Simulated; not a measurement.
ZrTi2O6: relaxed-ion elastic tensor

These are results of DFT PBE, scalar-relativistic, plane waves, PAW, not measurements. Cutoff 420 eV, 6×6×4 k-points (Γ-centred), fixed occupations. No spin polarisation.

Equilibrium structure at this level:
```yaml
crystal:
  lattice:
    - [5.20031, -2.90694, 0.04684]
    - [5.20031, 2.90694, 0.04684]
    - [-0.06492, 0.00000, 6.48989]
  atoms:
    - { symbol: Zr, position: [0.49932, 0.50068, 0.50000] }
    - { symbol: Ti, position: [0.50032, 0.99969, 0.16194] }
    - { symbol: Ti, position: [0.00031, 0.49968, 0.83806] }
    - { symbol: O, position: [0.78246, 0.78006, 0.00114] }
    - { symbol: O, position: [0.42160, 0.80205, 0.32453] }
    - { symbol: O, position: [0.80086, 0.42266, 0.67568] }
    - { symbol: O, position: [0.19795, 0.57840, 0.67547] }
    - { symbol: O, position: [0.57734, 0.19914, 0.32432] }
    - { symbol: O, position: [0.21994, 0.21754, 0.99886] }
```

The cell was found from a structure generator's guess, not taken from experiment.

Question: Give the relaxed-ion elastic constants (GPa, Voigt order xx yy zz yz xz xy, on the Cartesian axes of the cell above).

Answer:
C11 = 90.8, C12 = 55.0, C13 = 63.6, C15 = -1.5, C22 = 90.9, C23 = 61.5, C25 = -2.4, C33 = 94.0, C35 = -2.4, C44 = 9.5, C55 = 6.8, C66 = 17.5 GPa; the others vanish.

Question: Is the crystal stable against homogeneous strain?

Answer: Yes: the least eigenvalue of the tensor is 6.7 GPa.

Question: And the moduli of a polycrystal (Hill averages)?

Answer: B = 70 GPa, G = 12 GPa, E = 35 GPa, ν = 0.42.

A run of the PBE elastic-constant calculation behind this (9 atoms in its input) needed 25 min of wall time on 4 threads of Intel Xeon Platinum 8488C (Sapphire Rapids), with a peak memory of 1.1 GiB. The command was `dft run input.yaml --threads 4 --pin off --max-ram 8192MiB --backend cpu --events-out ev --progress --plain --runs-dir out`. The host was shared with other jobs. The program was a development build.
